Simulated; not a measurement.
# Ge: from a guess to a relaxed structure

Where does this trial cell of Ge go when cell and atoms are let free?

Method: DFT PBE, scalar-relativistic, plane waves, PAW.

**1. The system as given**

The structure is tetragonal, space group P4_2/mmc (No. 131). The conventional cell has a = 3.605 Å, b = 3.605 Å, c = 6.339 Å, α = 90.00°, β = 90.00°, γ = 90.00°. Ge (site symmetry mmm) has 4 Ge at 2.40 Å as nearest neighbours. Around Ge (site symmetry -4m2) lie 4 Ge at 2.40 Å.

Coordinates:

```
CELL_PARAMETERS angstrom
3.60496 0.00000 0.00000
0.00000 3.60496 0.00000
0.00000 0.00000 6.33853
ATOMIC_POSITIONS crystal
Ge 0.50000 0.00000 0.00000
Ge 0.00000 0.50000 0.50000
Ge 0.00000 0.00000 0.25000
Ge 0.00000 0.00000 0.75000
```

A structure generator made this guess: 4-connected net of one element (P4_2/mmc, No. 131). Its size is a rough estimate.

**2. A first look at the guess**

Contents of input.yaml:

```yaml
crystal:
  lattice:
    - [3.60496368, 0.0, 0.0]
    - [0.0, 3.60496368, 0.0]
    - [0.0, 0.0, 6.33852882]
  atoms:
    - { symbol: Ge, position: [0.5, 0.0, 0.0] }
    - { symbol: Ge, position: [0.0, 0.5, 0.5] }
    - { symbol: Ge, position: [0.0, 0.0, 0.25] }
    - { symbol: Ge, position: [0.0, 0.0, 0.75] }
basis:
  ecutwfc: 420
kpoints:
  mp_grid: { grid: [6, 6, 4] }
hamiltonian:
  xc: pbe
scf:
  occupations: { method: gaussian, width: 0.1 }
  lower_state_search: "off"
output:
  forces: true
  stress: true
  eigenvalues: true
```

The run is started by

```bash
dft run input.yaml --threads 1 --pin off --max-ram 2560MiB --backend cpu --events-out ev --progress --plain --runs-dir out
```

The session goes on with these runs: coarse relaxation; full relaxation.

Before running it: what results should come out? Wanted: conventional cell; volume; energy over the standard state; gap on the mesh.

As calculated:

```
                              quantity                                                                      value
symmetry at the end (tolerance 0.05 Å)                                             space group P4_2/mmc (No. 131)
                     conventional cell  a = 3.736 Å, b = 3.736 Å, c = 6.980 Å, α = 90.00°, β = 90.00°, γ = 90.00°
                                volume                                                              24.36 Å³/atom
        energy over the standard state                                                              +0.45 eV/atom
                       gap on the mesh                                                               none (metal)
```

**Reading.** The space group P4_2/mmc (No. 131) is kept, and the volume per atom grows by 18.3 % from the first guess. It lies above the element's standard state, so it is metastable at best. No finished test with a distortion of lower symmetry is shown, so the end may be a saddle point.

Wall-clock times with 4 atoms in the input, where recorded: PBE single point, 4.2 s; PBE cell relaxation (2 runs), 26 to 92 s each. They ran on one thread of Arm Neoverse V1. Each time covers all that its run computed. The hosts were shared with other jobs. The program was a development build.
